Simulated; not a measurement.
# ZrAs (zincblende structure)

Computed with an electronic-structure code (plane waves, PAW, 500 eV cutoff): r²SCAN, scalar-relativistic, no spin polarisation, 10×10×10 k-mesh, Gaussian smearing of 0.05 eV. The datasets are the program's generated set soft_2.

```
Zr As
1.0
     0.00000    3.01868    3.01868
     3.01868    0.00000    3.01868
     3.01868    3.01868    0.00000
Zr As
1 1
Direct
  0.00000 0.00000 0.00000
  0.25000 0.25000 0.25000
```

This is a trial structure; measured cells of the compound in the Crystallography Open Database are in space group P63/mmc.

Cell and atoms are those of this level's equilibrium.

The cell has space group F-43m (read at 0.01 Å). In it the stress is 0.00, 0.00, 0.00, 0.00, 0.00, 0.00 GPa and the largest force component 0.000 eV/Å. Each change below starts from this cell, without further relaxation. Stress is in GPa, positive in compression, in the order xx, yy, zz, yz, xz, xy; energies are counted from the cell above and are free energies with the smearing's entropy, which match forces and stress in a metal.

Task: One atom was moved along a Cartesian axis, and these forces appeared. Which atom, and about how far?
| atom | Fx (eV/Å) | Fy | Fz |
| --- | --- | --- | --- |
| Zr1 | 0.000 | 0.000 | -0.187 |
| As2 | 0.000 | 0.000 | 0.187 |

Result: Atom 1 (Zr) is moved by 0.02 Å along z; the energy changes by 1.9 meV per cell. Moving the other atom the opposite way is the same thing.

Task: What stress follows from an engineering strain of 2 % in xz, atoms carried along?

Result: 0.03, 0.04, 0.03, 0.00, -1.20, 0.00 GPa; the energy changes by 4.1 meV per cell.
```
atom  Fx (eV/Å)      Fy     Fz
 Zr1      0.000   0.265  0.000
 As2      0.000  -0.265  0.000
```
The change of the stress over the strain gives a clamped-atom stiffness of about 60 GPa for this component.
In a harmonic crystal the energy would rise by V(½Cε² − σ₀ε), with σ₀ the stress of the unstrained cell, = 4.1 meV, which matches.

Task: All atoms and the cell are disturbed at random:
```
CELL_PARAMETERS angstrom
-0.02136 2.98503 3.02018
2.97733 -0.00507 3.00390
2.98645 2.97786 -0.01419
ATOMIC_POSITIONS crystal
Zr 0.99325 0.01171 0.99410
As 0.25675 0.23829 0.25590
```
Give the energy change, the stress and the forces.

Result: 34.5 meV per cell; stress 1.95, 1.84, 1.71, 1.29, -2.47, 1.39 GPa.
```tsv
atom	Fx (eV/Å)	Fy	Fz
Zr1	-0.277	0.574	-0.295
As2	0.277	-0.574	0.295
```

The cell is a metal with an odd number of electrons, and spin polarisation wasn't tried.

Time and hardware: 4 timed runs behind this (r2SCAN single point; inputs of 2 atoms) needed 21 to 60 s of wall time each, on 2 threads of Arm Neoverse V2. Launch command: `dft run input.yaml --threads 2 --pin off --max-ram 2662MiB --backend cpu --events-out ev --progress --plain --runs-dir out`. The hosts were shared, and the program was a development build.
